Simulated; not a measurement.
## Trial structures of Rb4SrSn: starts and ends

All numbers below come from DFT PBE, scalar-relativistic, plane waves, PAW. All cells share a 420 eV cutoff and Γ-centred k meshes spaced at most about 0.3 Å⁻¹ (about 0.25 or finer for metals, 2π included). No spin polarisation in the final relaxations.

Each guess was relaxed in cell and atoms at zero pressure, within the symmetry of its start. These are static total energies at zero pressure. Coordination counts all near atoms (those within 1.25 times the shortest distance at each site; a plus sign parts nearer from farther groups; a slash parts the counts of unlike sites).

```json
{"guess": "1", "made from": "HfTiB4 type", "start group": "P6/mmm", "V start (Å³/atom)": "32.6", "end group": "P6/mmm", "V end (Å³/atom)": "55.3", "coordination at the end": "Rb 1+7, Sr 2+12, Sn 2+12", "gap on mesh (eV)": "0", "E over the lowest end (meV/atom)": "0"}
{"guess": "2", "made from": "LaZnNi4 type", "start group": "P-6m2", "V start (Å³/atom)": "38.9", "end group": "?", "V end (Å³/atom)": "?", "coordination at the end": "?", "gap on mesh (eV)": "?", "E over the lowest end (meV/atom)": "?"}
{"guess": "3", "made from": "CaSnF4 type", "start group": "P4/mmm", "V start (Å³/atom)": "36.0", "end group": "P4/mmm", "V end (Å³/atom)": "77.5", "coordination at the end": "Rb 7, Sr 8, Sn 8", "gap on mesh (eV)": "0", "E over the lowest end (meV/atom)": "93"}
{"guess": "4", "made from": "TbHoCo4 type", "start group": "F-43m", "V start (Å³/atom)": "37.6", "end group": "F-43m", "V end (Å³/atom)": "58.8", "coordination at the end": "Rb 6+6, Sr 16, Sn 16", "gap on mesh (eV)": "0", "E over the lowest end (meV/atom)": "216"}
```

Guess 2 as it starts:

Space group P-6m2 (No. 187). a = 7.044 Å, b = 7.044 Å, c = 5.426 Å, α = 90.00°, β = 90.00°, γ = 120.00°
```json
{"atom": "Rb", "site": "1c", "symmetry": "-6m2", "x": "0.3333", "y": "0.6667", "z": "0.0000"}
{"atom": "Rb", "site": "3k", "symmetry": "mm2", "x": "0.6605", "y": "0.8302", "z": "0.5000"}
{"atom": "Sr", "site": "1e", "symmetry": "-6m2", "x": "0.6667", "y": "0.3333", "z": "0.0000"}
{"atom": "Sn", "site": "1a", "symmetry": "-6m2", "x": "0.0000", "y": "0.0000", "z": "0.0000"}
```

Q: Predict the end of this guess and its energy over the lowest end.

A: It ends in space group P-6m2 (No. 187), with a = 7.924 Å, c = 6.642 Å, 60.2 Å³/atom and no gap. It lies 105 meV/atom over the lowest end, above guess 3 and below guess 4. Counting all near atoms, this end has Rb 8/6+6, Sr 6+12, Sn 6+6 and the lowest (guess 1) has Rb 1+7, Sr 2+12, Sn 2+12.

```xyz
6
Lattice="7.9241 0.0000 0.0000 -3.9620 6.8624 0.0000 0.0000 0.0000 6.6415" Properties=species:S:1:pos:R:3 pbc="T T T"
Rb    0.0000    4.5750    0.0000
Rb    2.1234    5.8009    3.3208
Rb   -2.1234    5.8009    3.3208
Rb    0.0000    2.1231    3.3208
Sr    3.9620    2.2875    0.0000
Sn    0.0000    0.0000    0.0000
```

Energies over the elements count from the elements' standard structures at the same level, with no fitted energy shifts. The references include grey tin.

Q: Is the lowest end bound against the elements?

A: No: its formation energy is +0.07 eV/atom. It can't be a ground state, since the elements alone are lower.

The k mesh leaves some 4 meV/atom of noise in the energy of each metallic cell. Cells relaxed within their symmetry can be saddle points. A lower structure may well exist outside this small set. Some structure types and database cells were kept out of the candidates from the start, so a known form may be missing.

Timing: 4 of the runs behind this (PBE cell relaxation; inputs of 6 atoms) needed 77 s to 2.3 min of wall time each, on one thread of Arm Neoverse V2. Launch command: `dft run input.yaml --threads 1 --pin off --max-ram 2560MiB --backend cpu --events-out ev --progress --plain --runs-dir out`. The hosts were shared, and the program was a development build.
